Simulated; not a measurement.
# Ge, A15: geometry optimisation

Theory: DFT, revPBE, plane waves (420 eV) with PAW, scalar-relativistic. (PAW data from PBE, frozen cores regenerated.)

k-point mesh 5×5×5, Fermi-Dirac smearing 0.1 eV, no spin polarisation. Cell and atoms relax.

Starting structure:

```
CELL_PARAMETERS angstrom
5.35904 0.00000 0.00000
0.00000 5.35904 0.00000
0.00000 0.00000 5.35904
ATOMIC_POSITIONS crystal
Ge 0.00000 0.00000 0.00000
Ge 0.50000 0.50000 0.50000
Ge 0.25000 0.00000 0.50000
Ge 0.75000 0.00000 0.50000
Ge 0.50000 0.25000 0.00000
Ge 0.50000 0.75000 0.00000
Ge 0.00000 0.50000 0.25000
Ge 0.00000 0.50000 0.75000
```

**Question.** What cell does the relaxation end in?

**Answer.** Pm-3n with a = 5.455 Å; 20.29 Å³ per atom against 19.24 at the start (5.4 %).

**Question.** How much energy does the relaxation gain?

**Answer.** 11.1 meV per atom.

Path of the relaxation (the plane waves are chosen anew near the end, which can shift the energy a little):

| step | E − E(final) (meV/atom) | V (Å³/atom) | P (GPa) | max force (eV/Å) |
| --- | --- | --- | --- | --- |
| 0 | 11.06 | 19.238 | 3.52 | 0.000 |
| 1 | 4.56 | 20.988 | -1.88 | 0.000 |
| 2 | 0.25 | 20.343 | -0.16 | 0.000 |
| 3 | 0.21 | 20.286 | 0.01 | 0.000 |
| 4 | 0.00 | 20.286 | 0.02 | 0.000 |

Time and hardware: the revPBE relaxation behind this (8 atoms in its input) needed 7.7 s of wall time on 4 threads of Arm Neoverse V1, with a peak memory of 0.59 GiB. Launch command: `dft run input.yaml --threads 4 --pin off --max-ram 8192MiB --backend cpu --events-out ev --progress --plain --runs-dir out`. The host was shared, and the program was a development build.
